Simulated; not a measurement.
# Convergence of a linear-scaling basis for graphene/h-GaN/graphene sandwich (62 atoms)

Wanted: errors and times of a linear-scaling basis for graphene/h-GaN/graphene sandwich (62 atoms). A setting counts as converged where the r.m.s. difference of forces stays under 1 % of the r.m.s. force.

Main program and level: unnamed code; Kohn-Sham DFT, PBE+D3(BJ), PAW (set soft_2), plane waves.

## Step 1: The structure

The cell holds 62 atoms: 48 C, 7 Ga and 7 N. Its edges and angles: a = 8.507 Å, b = 8.507 Å, c = 22.960 Å, α = 90.0°, β = 90.0°, γ = 120.0°. It derives from C and GaN. 12 cells of graphene (a = 2.46 Å, strained -0.17 %) and 7 cells of h-GaN (a = 3.21 Å, +0.17 %) on one hexagonal cell, twist 49.11 deg; facing planes 3.5, 3.46 Å apart; 16 Å of vacuum; displaced by a Gaussian of 0.01 Å. Regions: layer 1, 24 atoms (24 C); layer 2, 14 atoms (7 Ga and 7 N); layer 3, 24 atoms (24 C). Vacuum lies along c.

Coordinates:

```xyz
62
Lattice="8.5073 0.0000 0.0000 -4.2537 7.3675 0.0000 0.0000 0.0000 22.9600" Properties=species:S:1:pos:R:3
C    -1.4106    4.9035    8.0018
C    -0.7106    3.6739    7.9926
C    -1.4133    7.3598    8.0032
C    -0.7016    6.1278    8.0117
C     0.7196    1.2260    7.9958
C    -2.8230    7.3518    7.9873
C     0.7125    3.6868    8.0020
C     1.4247    2.4565    7.9972
C     0.7164    6.1512    8.0048
C     1.4309    4.9095    7.9958
C     2.8448    2.4650    8.0091
C     3.5459    1.2227    8.0064
C     2.8227    4.9105    7.9855
C     3.5451    3.7032    8.0036
C     7.0852    0.0005    8.0032
C     3.5514    6.1427    8.0199
C     4.9479    1.2262    8.0025
C     5.6662    0.0066    7.9885
C     4.9571    3.6792    7.9862
C     5.6825    2.4590    8.0142
C    -3.5239    6.1485    7.9921
C    -2.8293    4.9127    8.0057
C    -1.4091    2.4418    8.0098
C    -0.7067    1.2345    8.0124
Ga    4.8711    5.3365   11.4984
N     5.4710    3.5937   11.5115
Ga    6.6832    0.0877   11.4965
N     3.0453    5.7084   11.5046
Ga   -1.2151    3.2391   11.5119
N    -0.6185    1.4673   11.5273
Ga   -0.6002    6.4003   11.4805
N     0.0003    4.6414   11.5064
Ga    1.2182    1.1437   11.5096
N    -2.4331    6.7454   11.4958
Ga    1.8275    4.2828   11.4997
N     2.4354    2.5298   11.5073
Ga    4.2565    2.1804   11.5080
N     4.8676    0.4246   11.5066
C     4.9567    4.8873   14.9437
C     5.6468    3.6640   14.9490
C    -3.5475    7.3380   14.9681
C    -2.8481    6.0959   14.9506
C     7.0871    1.1956   14.9513
C     3.5280    7.3468   14.9513
C    -1.4368    3.6524   14.9486
C    -0.7175    2.4346   14.9575
C    -1.4277    6.1050   14.9557
C    -0.7121    4.8884   14.9550
C     0.7029    2.4131   14.9548
C     1.4118    1.1974   14.9642
C     0.7141    4.8895   14.9564
C     1.4112    3.6535   14.9596
C     0.7287    7.3456   14.9561
C     1.3986    6.1229   14.9626
C     2.8177    1.1971   14.9775
C    -0.7292    7.3339   14.9770
C     2.8122    3.6624   14.9516
C     3.5570    2.4212   14.9474
C     2.8351    6.1330   14.9566
C     3.5343    4.8954   14.9582
C     4.9619    2.4253   14.9612
C     5.6644    1.2226   14.9417
```

Limits known from the start: Beside vacuum, support functions can miss their usual error bounds without a warning.

## Step 2: Plane-wave single point

The first run uses the default basis; a harder plane-wave run follows as the reference for the support functions.

The input, input.yaml:

```yaml
crystal:
  lattice:
    - [8.5073, 0.0, 0.0]
    - [-4.25365, 7.36754, 0.0]
    - [0.0, 0.0, 22.96]
  atoms:
    - { symbol: C, position: [0.16697, 0.66556, 0.34851] }
    - { symbol: C, position: [0.1658, 0.49866, 0.34811] }
    - { symbol: C, position: [0.33335, 0.99895, 0.34857] }
    - { symbol: C, position: [0.33339, 0.83173, 0.34894] }
    [... 52 atom lines left out ...]
    - { symbol: C, position: [0.57911, 0.4971, 0.6512] }
    - { symbol: C, position: [0.58243, 0.32863, 0.65102] }
    - { symbol: C, position: [0.74947, 0.83244, 0.65142] }
    - { symbol: C, position: [0.74767, 0.66445, 0.65149] }
    - { symbol: C, position: [0.74785, 0.32919, 0.65162] }
    - { symbol: C, position: [0.7488, 0.16595, 0.65077] }
kpoints:
  mp_grid: { grid: [3, 3, 1] }
hamiltonian:
  xc: pbe
  dispersion: d3bj
scf:
  occupations: { method: fermi_dirac, width: 0.05 }
output:
  forces: true
  populations: intrinsic
  dos:
    method: { smearing: { sigma: 0.15 } }
    de: 0.1
    projected:
      site_lists:
        C: [C]
        Ga: [Ga]
        "N": ["N"]
        layer_1: [0, 1, 2, 3, 4, 5, 6, 7, 8, 9, 10, 11, 12, 13, 14, 15, 16, 17, 18, 19, 20, 21, 22, 23]
        layer_2: [24, 25, 26, 27, 28, 29, 30, 31, 32, 33, 34, 35, 36, 37]
        layer_3: [38, 39, 40, 41, 42, 43, 44, 45, 46, 47, 48, 49, 50, 51, 52, 53, 54, 55, 56, 57, 58, 59, 60, 61]
  eigenvalues: true
  write_density: true
  write_potential: true
  volumetric_format: npy
```

The run is started by

```console
> dft run input.yaml --threads 4 --pin off --max-ram 8192MiB --backend cpu --events-out ev --progress --plain --runs-dir out
```

Numbers of over 12 decimals in the logs are rounded to 6 here.

The log of the run:

```text
Engine: dft, aarch64-unknown-linux-gnu
Pseudopotentials: kind: paw
Pseudopotential: C, paw, valence charge 4, recommended cutoff 420 eV (normal), C.paw
Pseudopotential: Ga, paw, valence charge 13, recommended cutoff 420 eV (normal), Ga.paw
Pseudopotential: N, paw, valence charge 5, recommended cutoff 420 eV (normal), N.paw
[... 5 lines on functional and potentials left out ...]
Crystal: 62 atoms, lattice volume = 1439.084 Å³
Basis set: ecut = 420 eV, 28187 PW (Γ), exchange–correlation on 120×120×320 points (8 copies of the dense FFT grid, shifted against one another)
Bands: 221, of which v1, the nominal top of the filled ones, is band 159 counted from 1 (158 counted from 0)
Symmetry: 1 space group operations
Space group: P1 (ITA 1), of the structure as read, at distance tolerance 1.1e-4 Å
k-points: 5 of 9 (time reversal used)
[... 7 lines on functional and potentials left out ...]
Initial density: superposition of atomic densities (neutral atoms: chi_scale 0, normalization atom), corrected by the library's trained network
Initial wavefunctions: pseudopotential atomic-orbital guess
Functional: x = pbe(κ = 0.804, μ = 0.219515), c = pbe(β = 0.066725)
SCF iter   1: F=—  HF=-41222.798809 eV  |F-HF|=—  |Δ(HF+E_count)|=         —  Δρ=2.79e-3  dr2=1.58e-1  ethr=1.77e-3  ⟨swp⟩=6.2  Hψ=5028  notcnv=0  defer=164
preconditioner: auto → LDOS  [metal: Δε(μ)=0.022 eV  Ē_g=15.064 eV  σ=0.050 eV  W_gap=0.11  n_scr=224 (ndim 8)  ℏωp=17.5 eV  f_vac=0.548  D(μ)=7.79/eV (n_scr^D=24)  β→1.0]
SCF iter   2: F=—  HF=-41222.798375 eV  |F-HF|=—  |Δ(HF+E_count)|=   4.34e-4  Δρ=1.76e-3  dr2=6.99e-2  ethr=4.98e-5  ⟨swp⟩=2.2  Hψ=2064  notcnv=0  defer=251
SCF iter   3: F=—  HF=-41222.785768 eV  |F-HF|=—  |Δ(HF+E_count)|=   1.26e-2  Δρ=1.10e-3  dr2=1.91e-2  ethr=2.20e-5  ⟨swp⟩=2.0  Hψ=1639  notcnv=0  defer=251
SCF iter   4: F=—  HF=-41222.781669 eV  |F-HF|=—  |Δ(HF+E_count)|=   4.10e-3  Δρ=2.24e-4  dr2=1.15e-3  ethr=6.01e-6  ⟨swp⟩=2.0  Hψ=1592  notcnv=0  defer=251
SCF iter   5: F=—  HF=-41222.781698 eV  |F-HF|=—  |Δ(HF+E_count)|=   2.93e-5  Δρ=1.01e-4  dr2=2.04e-4  ethr=3.62e-7  ⟨swp⟩=2.0  Hψ=1669  notcnv=0  defer=251
SCF iter   6: F=—  HF=-41222.781729 eV  |F-HF|=—  |Δ(HF+E_count)|=   3.07e-5  Δρ=3.43e-5  dr2=1.80e-5  ethr=6.41e-8  ⟨swp⟩=2.0  Hψ=1576  notcnv=0  defer=251
SCF iter   7: F=—  HF=-41222.780832 eV  |F-HF|=—  |Δ(HF+E_count)|=   8.98e-4  Δρ=1.44e-5  dr2=3.01e-6  ethr=5.67e-9  ⟨swp⟩=2.0  Hψ=1754  notcnv=0  defer=251
SCF iter   8: F=—  HF=-41222.780842 eV  |F-HF|=—  |Δ(HF+E_count)|=   1.06e-5  Δρ=4.51e-6  dr2=3.83e-7  ethr=9.46e-10  ⟨swp⟩=2.0  Hψ=1585  notcnv=0  defer=251
SCF iter   9: F=—  HF=-41222.780844 eV  |F-HF|=—  |Δ(HF+E_count)|=   2.22e-6  Δρ=2.36e-6  dr2=1.15e-7  ethr=3.14e-11  ⟨swp⟩=30.6  Hψ=12303  notcnv=0
SCF iter  10: F=-41222.780845 eV  HF=-41222.780845 eV  |F-HF|=1.96e-7  |Δ(HF+E_count)|=   2.56e-7  Δρ=1.26e-6  dr2=3.32e-8  ethr=3.14e-11  ⟨swp⟩=15.4  Hψ=7851  notcnv=0
SCF 1 converged in 10 iterations: F = -41222.780845 eV  dr2 = 3.32e-8
  greatest PAW one-centre occupation: 0.996 electrons in one spin orbital (limit 2), on the Ga atom at site 26 (counted from 0), in its partial waves of l = 2
WARN: The output density's exchange-correlation potential varies sharply where the density is thin. Do not read a vacuum level from v_tot or v_xc, or from such a field of the output density. On a cell that repeats whose density bears no net charge and no dipole along the vacuum's axis use v_es (v_loc + v_h of the components); [...]
SCF converged after 10 iterations
Free energy (F): -41222.780845 eV
Harris-Foulkes:  -41222.780845 eV  (|F-HF|=1.96e-7)
Internal energy: -41222.724268 eV  (E = F + TS)
E sigma→0 (E₀):  -41222.752556 eV
Entropy (-TS):   -0.056577 eV (-0.913 meV/atom)
Fermi energy:    0.653159 eV
--- Per-component energies (eV) ---
  E_band       = -2876.066058
  E_kinetic    = 6091.752651
  E_local      = -217491.098409  (includes V_loc(G=0)·N_el)
  E_nonlocal   = 4624.885038
  E_hartree    = 105525.557752
  E_xc         = -3202.698905
  E_vxc        = -3786.015182  (∫ρ·V_xc dr)
  E_paw        = -19598.860907  (= ΣΔE_a)
  E_vpaw       = -3366.699918  (= ΣTr[D̂ρ^β])
  E_aug_tail   = 0.000129  (compensation charges beyond the density's cutoff)
  E_ewald      = 82835.926648
  E_disp       = -8.188265  (pairwise vdW)
  E_smearing   = -0.056577  (= −TS)
  E_closure    = 0.000000  (closes the sum)
  Σ components = -41222.780845   (vs F -41222.780845, Δ=0.00e0)
--- Forces (eV/Å), atoms counted from 1 ---
  atom   1  C     -0.33726423    -0.07935316     0.03279880
  atom   2  C      0.49616750     0.13595864     0.17821942
  atom   3  C      0.20764132    -0.17223757    -0.03118707
  atom   4  C      0.07170659     0.51061619    -0.03971631
  atom   5  C     -0.28416365    -0.16737912     0.03316296
  atom   6  C     -0.08206537     1.18462940     0.08529590
  atom   7  C     -0.10046052    -0.34150915    -0.11263261
  atom   8  C      0.05004160     0.11027243     0.08133019
  atom   9  C     -0.06481396    -0.76424052    -0.07233825
  atom  10  C     -1.02756243     0.44185225     0.04563163
  atom  11  C     -0.17693305    -0.16166717    -0.10438624
  atom  12  C     -0.29807706     0.41086502    -0.00074515
  atom  13  C      1.23052266     0.70762644     0.28867854
  atom  14  C     -0.05693287    -1.15857320    -0.20308902
[...]
atom  61  C     -0.37092575     0.72060342    -0.22072866
  atom  62  C      0.75348862    -1.32919840     0.22529691
  max |Σ_I F_I| component: 1.67e-5 eV/Å
--- Band table (eV; the first three rows and the last of 5) ---
  k-point 0: bands = ["-18.9590", "-18.9578", "-17.0715", "-17.0697", [... 205 levels ...], "7.1970", "7.2195", "7.4528", "7.9991", "8.0017", "8.0160", "8.0222", "8.0257", "8.0312", "8.0679", "8.0814", "8.1306"]
[...]
--- intrinsic populations: 62 sites ---
  site symbol       q [e]
     0      C      3.9964
     1      C      3.9965
     2      C      3.9946
[...]
61      C      3.9969
  spilling = 0.000000 (of n_electrons = 318.000000)
```

Run time: 2 min. Hardware: 4 threads of Arm Neoverse V2, shared host; peak memory 5.8 GiB; 7.7 min of CPU time.

Reading the cycles: dr2 is the Hartree energy of the density residual (eV), the measure of convergence; HF is the Harris–Foulkes estimate of the energy, which meets the free energy F at convergence.

The program notes that the exchange-correlation potential is rough where the density is thin.

The run gave:

```yaml
free_energy: -41222.7808 eV
free_energy_per_atom: -664.8836 eV/atom
scf_cycles: 10
r_m_s_force_component: 0.4924 eV/Å
longest_force: 2.173 eV/Å
fermi_energy: 0.6532 eV
levels_partly_filled_by_over_2_per_cent: 8
potential_in_mid_vacuum_over_the_fermi_level: 4.244 eV
potential_4p5_a_over_the_upper_face: 4.246 eV
potential_4p5_a_under_the_lower_face: 4.242 eV
```

The r.m.s. force component of 0.49 eV/Å sets the scale for the differences below.

## Step 3: Plane waves at 750 eV (750 eV)

The grid of the support functions holds more waves than the default cutoff, so they are judged against a harder plane-wave run.

input.yaml, the sections that differ from step 2:

```yaml
output:
  forces: true
  eigenvalues: true
basis:
  ecutwfc: "750 eV"
# crystal, kpoints, hamiltonian, scf: as in step 2
```

The log of the run:

```text
[...]
Crystal: 62 atoms, lattice volume = 1439.084 Å³
Basis set: ecut = 750 eV, 67069 PW (Γ), exchange–correlation on 160×160×432 points (8 copies of the dense FFT grid, shifted against one another)
Bands: 221, of which v1, the nominal top of the filled ones, is band 159 counted from 1 (158 counted from 0)
Symmetry: 1 space group operations
[...]
k-points: 5 of 9 (time reversal used)
[...]
SCF iter   1: F=—  HF=-41223.036833 eV  |F-HF|=—  |Δ(HF+E_count)|=         —  Δρ=3.02e-3  dr2=1.66e-1  ethr=1.77e-3  ⟨swp⟩=6.0  Hψ=5726  notcnv=0  defer=179
[...]
SCF iter  13: F=-41223.004251 eV  HF=-41223.004251 eV  |F-HF|=3.07e-7  |Δ(HF+E_count)|=   1.19e-9  Δρ=1.17e-6  dr2=3.12e-7  ethr=1.35e-12  ⟨swp⟩=2.0  Hψ=1585  notcnv=0  κ⁻¹=3.7e-2(r=2)
SCF iter  14: F=-41223.004251 eV  HF=-41223.004251 eV  |F-HF|=5.68e-10  |Δ(HF+E_count)|=   1.44e-8  Δρ=9.28e-8  dr2=2.58e-10  ethr=1.35e-12  ⟨swp⟩=8.6  Hψ=4639  notcnv=0
SCF 1 converged in 14 iterations: F = -41223.004251 eV  dr2 = 2.58e-10
[...]
SCF converged after 14 iterations
an eigenvalue changed by more than its tolerance at an iteration that met the thresholds in force, so the SCF went on 2 times, its first undamped step at iteration 11: the last check found none over its tolerance
Free energy (F): -41223.004251 eV
[...]
Internal energy: -41222.947670 eV  (E = F + TS)
E sigma→0 (E₀):  -41222.975961 eV
Entropy (-TS):   -0.056581 eV (-0.913 meV/atom)
Fermi energy:    0.652739 eV
[...]
Σ components = -41223.004251   (vs F -41223.004251, Δ=0.00e0)
--- Forces (eV/Å), atoms counted from 1 ---
  atom   1  C     -0.33709626    -0.07933567     0.03296504
  atom   2  C      0.49619948     0.13621752     0.17821125
  atom   3  C      0.20733225    -0.17188280    -0.03121692
  atom   4  C      0.07175766     0.51039125    -0.03975291
[...]
atom  62  C      0.75298712    -1.32885349     0.22548185
  max |Σ_I F_I| component: 5.23e-6 eV/Å
--- Band table (eV; the first three rows and the last of 5) ---
[...]
```

The job ended after 4.5 min (4 threads; peak memory 5.7 GiB).

The program notes that it cut back its work space to fit the memory limit.

Forces differ from the reference by 0.29 meV/Å r.m.s., 0.058 % of their size, well within a tolerance of 1 %; the energy by -3.6 meV/atom. It took 4.5 min and 14 cycles; the reference's time can't be set against it, since the two runs asked for unlike analyses.

## Step 4: Support functions medium

With localised support functions most steps grow linearly with size, though the diagonalisation grows faster unless the density matrix is cut; this run measures error and cost at this size. The level medium gives here a grid of 48×48×108 points and a radius of 3.57 Å. Besides, the program derives a nominal cutoff of 420 eV for this run, against the reference's 750.

This step: Kohn-Sham DFT, PBE+D3(BJ), PAW (set soft_2), localised support functions (medium).

input.yaml, the sections that differ from step 3:

```yaml
scf:
  occupations: { method: fermi_dirac, width: 0.05 }
  eigensolver: { kind: { support_functions: { accuracy: medium } } }
  mixing: { beta: 0.2 }
  max_iter: 150
output:
  forces: true
# crystal, kpoints, hamiltonian: as in step 3
# basis: removed
```

The log of the run:

```text
Warning: scf.eigensolver.kind.support_functions: disabling space-group detection — the functions' gradient is summed over unrotated k-points, so no spatial operation reduces the k-mesh or symmetrises the density; time reversal is kept, so that k and −k are solved as one point where they differ and the mesh holds both, and exact exchange and, on two spinor components, a DFT+U term hold to it where the run has them: [...]
settings of this run that can trade accuracy for cost: scf.eigensolver.kind.support_functions [...]
[...]
Crystal: 62 atoms, lattice volume = 1439.084 Å³
Basis set: ecut = 420 eV, 28187 PW (Γ), exchange–correlation on 120×120×320 points (8 copies of the dense FFT grid, shifted against one another)
Bands: 191, of which v1, the nominal top of the filled ones, is band 159 counted from 1 (158 counted from 0)
Symmetry: 1 space group operations
k-points: 5 of 9 (time reversal used)
[...]
Eigensolver: Support functions (medium, 48×48×108 points, laid for a spacing of at most 0.212739 Å, radius 3.568547 Å, 42 sites without an atom, 3 species' potentials softened for the grid, 3 wholly corrected for its errors in the mean over positions, 3 with the egg-box correction, energy correction by stochastic trace)
[...]
SCF iter   1: F=—  HF=-41245.379121 eV  |F-HF|=—  |Δ(HF+E_count)|=         —  Δρ=8.25e-2  dr2=1.10e2  ethr=1.00e-1
[...]
SCF iter  19: F=—  HF=-41223.004853 eV  |F-HF|=—  |Δ(HF+E_count)|=   3.89e-4  Δρ=1.31e-5  dr2=2.29e-6  ethr=1.47e-9  κ⁻¹=1.5e-4(r=7)
SCF iter  20: F=-41223.004855 eV  HF=-41223.004854 eV  |F-HF|=4.07e-7  |Δ(HF+E_count)|=   8.03e-7  Δρ=7.79e-6  dr2=9.15e-7  ethr=7.21e-10
SCF 1 converged in 20 iterations: F = -41223.012457 eV  dr2 = 9.15e-7
[...]
SCF converged after 20 iterations
Stability not checked: this state was not tested for a lower state beside it, because the mixer in use, unlike msr1, does not test its closes by its own steps (another_mixer; see scf.mixing.algorithm and scf.lower_state_search)
Free energy (F): -41223.012457 eV
[...]
Internal energy: -41222.955878 eV  (E = F + TS)
E sigma→0 (E₀):  -41222.984168 eV
Entropy (-TS):   -0.056579 eV (-0.913 meV/atom)
Fermi energy:    0.653112 eV
[...]
Σ components = -41223.012457   (vs F -41223.012457, Δ=0.00e0)
--- Forces (eV/Å), atoms counted from 1 ---
  atom   1  C     -0.33715552    -0.07927822     0.03331174
  atom   2  C      0.49613430     0.13618005     0.17857913
  atom   3  C      0.20727089    -0.17190393    -0.03075532
  atom   4  C      0.07183203     0.51056408    -0.03930322
[...]
atom  62  C      0.75291919    -1.32897126     0.22478089
  max |Σ_I F_I| component: 1.44e-3 eV/Å
--- Band table (eV; the first three rows and the last of 5) ---
[...]
guard bands above this table: 27 of the run's 191 bands (output.publish_guard_bands: true publishes all)
[...]
```

The job ended after 2.5 min (4 threads; peak memory 3.4 GiB; 9.6 min of CPU time).

The program notes that the band table was not solved further than the SCF left it and it switched symmetry off.

Keys that differ from the reference: basis.ecutwfc removed, support_functions.accuracy = "medium", scf.max_iter = 150 and scf.mixing.beta = 0.2.

Forces differ from the reference by 0.26 meV/Å r.m.s., 0.053 % of their size, well within a tolerance of 1 %; the energy by -0.13 meV/atom. It took 0.54 times the reference's time (shared host, so rough). The two runs also began from different starting densities, which bears on cycles and time.

(Continued in part 2 of 3.)

[Logs are printed without paths, hosts, clocks, repeated set-up lines and the standing remarks that a program may print on its own settings, such as how far it seeks lower states.]

[Hosts, paths, dates, database ids (printed as entryN), source tags and the programs' standing remarks are cut or masked in the printed files.]
